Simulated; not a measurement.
All numbers below come from DFT PBE, scalar-relativistic, plane waves, PAW. All cells share a 420 eV cutoff and Γ-centred k meshes spaced about 0.3 Å⁻¹ or finer (0.25 for metals, 2π included). No spin polarisation.

These are static total energies at zero pressure.

Two forms of SiC3 were relaxed alike.

1.

```xyz
16
Lattice="5.6355 0.0000 0.0000 -2.8177 4.8805 0.0000 0.0000 0.0000 7.2706" Properties=species:S:1:pos:R:3 pbc="T T T"
Si    2.8177    1.6268    1.8177
Si    0.0000    0.0000    1.8177
Si    0.0000    3.2537    5.4530
Si    0.0000    0.0000    5.4530
C     1.2426    3.9711    1.8177
C     0.0000    4.6906    1.8177
C    -1.2426    3.9711    1.8177
C     0.0000    1.8188    1.8177
C    -1.2444    2.5352    1.8177
C     1.2444    2.5352    1.8177
C     4.0603    0.9094    5.4530
C     2.8177    0.1899    5.4530
C     1.5752    0.9094    5.4530
C     1.5733    2.3453    5.4530
C     2.8177    3.0616    5.4530
C     4.0622    2.3453    5.4530
```

2.

```xyz
8
Lattice="5.6475 0.0000 0.0000 -2.8238 4.8909 0.0000 0.0000 0.0000 3.2677" Properties=species:S:1:pos:R:3 pbc="T T T"
Si    0.0000    3.2606    0.0000
Si    2.8238    1.6303    0.0000
C     2.8238    3.4645    0.0000
C     1.5885    4.1777    0.0000
C     0.0000    1.4264    0.0000
C     4.4122    0.7132    0.0000
C     1.2353    0.7132    0.0000
C    -1.5885    4.1777    0.0000
```

Task: Which is lower in energy, and by how much?

Result: They are level within the accuracy (3 meV/atom apart, with cell 1 the lower in these runs). Cell 1 has space group P6_3/mmc (No. 194), 12.5 Å³/atom and no gap on its mesh; cell 2 has space group P6/mmm (No. 191), 11.3 Å³/atom and no gap. Counting C atoms around Si (those within 1.25 times the shortest such distance or 1.15 times the sum of covalent radii, 1.27 where that leaves under three), cell 1 and cell 2 both have Si 3. Cell 1 and cell 2 both hold C–C units of three or more atoms. Even the lower one lies +0.42 eV/atom against the reference forms of the elements (uncorrected), so neither is stable at this level. Both come from trial cells of a structure search, whose lowest cell (R-3m, 11.4 Å³/atom) lies 119 meV/atom below the lower of the two.

For metals, differences of a few meV/atom aren't resolved. Weakly bound directions are ill-defined at this level, which has no dispersion term (P6_3/mmc, P6/mmm), and this can change margins and order among such cells. The zero gap of P6_3/mmc may come from the functional, which often closes small gaps, or the cell may be a true semimetal. Trial moments fell under 0.15 μB along the way in P6_3/mmc and P6/mmm; another start might hold them. Cells relaxed within their symmetry can be saddle points. Some types were kept out of the candidates beforehand, so the set may lack a known form.

Wall times with 8 to 16 atoms in the input, where recorded: PBE single point (4 runs), 15 to 59 s each; PBE cell relaxation (3 runs), 17 to 51 s each. They ran on one thread of Arm Neoverse V2. Launch command: `dft run input.yaml --threads 1 --pin off --max-ram 2560MiB --backend cpu --events-out ev --progress --plain --runs-dir out`. The times give a sense of scale, and aren't a controlled comparison. The hosts were shared with other jobs. The program was a development build.
